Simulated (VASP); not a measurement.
Set up this calculation in VASP 6.6.1, as the native input.

- Task: band structure
- Functional: HSE06
- Potentials or basis: VASP PAW PBE potentials, release 64 (Pt, Se)
- Cutoff: 520 eV
- k mesh: 9 × 9 × 1
- Occupations: gaussian, width 0.03 eV
- Spin: no spin polarisation
- Grid for exact exchange (PRECFOCK): Fast
- Dipole correction: yes
- Screening parameter: 0.2 1/A
- Further INCAR settings: ALGO = Normal; EDIFF = 1e-06; NBANDS = 18

Slab: PtSe2, a slab with vacuum.

```
Pt Se
1.0
     3.58552    0.00000    0.00000
    -1.79276    3.10515    0.00000
     0.00000    0.00000   21.11456
Pt Se
1 2
Direct
  0.00000 0.00000 0.50000
  0.33333 0.66667 0.57060
  0.33333 0.66667 0.42940
```

The cell was built by a generator and needn't be a form met in nature.

The input as run:

POSCAR

```
PtSe2                                   
1.0
    3.5855193912     -0.0000000000      0.0000000000
   -1.7927596956      3.1051508782      0.0000000000
    0.0000000000      0.0000000000     21.1145639800
  Pt              Se            
     1     2
Direct
     0.0000000000000000    0.0000000000000000    0.5000000000000000
     0.3333333300000021    0.6666666699999979    0.5706010946793301
     0.3333333300000021    0.6666666699999979    0.4293989053206699
```

INCAR.step1

```
SYSTEM = PtSe2
  PREC = Accurate
  ENCUT = 520
  EDIFF = 1E-5
  ISMEAR = 0
  SIGMA = 0.03
  LREAL = .FALSE.
  LASPH = .TRUE.
  NELM = 80
  ALGO = Normal
  ISIF = 2
  LWAVE = .TRUE.
  LCHARG = .FALSE.
  LMAXMIX = 4
  LDIPOL = .TRUE.
  IDIPOL = 3
  DIPOL = 0.5 0.5 0.500
  NBANDS = 18
  LVHAR = .TRUE.
  LVACPOTAV = .TRUE.
  KPAR = 4
  GGA = PE
```

INCAR.step2

```
SYSTEM = PtSe2
  PREC = Accurate
  ENCUT = 520
  EDIFF = 1E-6
  ISMEAR = 0
  SIGMA = 0.03
  LREAL = .FALSE.
  LASPH = .TRUE.
  NELM = 80
  ALGO = Normal
  ISIF = 2
  LWAVE = .FALSE.
  LCHARG = .FALSE.
  LMAXMIX = 4
  LDIPOL = .TRUE.
  IDIPOL = 3
  DIPOL = 0.5 0.5 0.500
  GGA = PE
  LHFCALC = .TRUE.
  HFSCREEN = 0.2
  PRECFOCK = Fast
  NBANDS = 18
  LVHAR = .TRUE.
  LVACPOTAV = .TRUE.
  KPAR = 4
  ISTART = 1
```

KPOINTS

```
Automatic mesh
0
G
  9 9 1
  0 0 0
```

KPOINTS_OPT

```
explicit points
3
Reciprocal
 0.0000000000  0.0000000000  0.0000000000 1
 0.5000000000  0.0000000000  0.0000000000 1
 0.3333333300  0.3333333300  0.0000000000 1
```

Potentials or basis: VASP PAW PBE potentials, release 64 (Pt, Se).

The run is started by

```bash
$ cat potpaw_PBE.64/Pt/POTCAR potpaw_PBE.64/Se/POTCAR > POTCAR
$ cp INCAR.step1 INCAR
$ mpirun -np 4 vasp_std > vasp.out
$ cp INCAR.step2 INCAR
$ mpirun -np 4 vasp_std > vasp.out
```

It gave:

* Largest force: 0.518 eV/Å
* Band gap along the path: none (metal or under the smearing width)
* Work function of the upper face: 4.74 eV
* Work function of the lower face: 4.74 eV

Caveat: the PAW data sets were made with another functional, which shifts forces and pressure a little; spin-orbit coupling is left out, which moves the levels of the heavy elements.

It took 16 min on 4 MPI ranks on AMD EPYC 7R43 64-Core Processor (Zen 3), on a shared host, peak memory 0.51 GiB a rank.
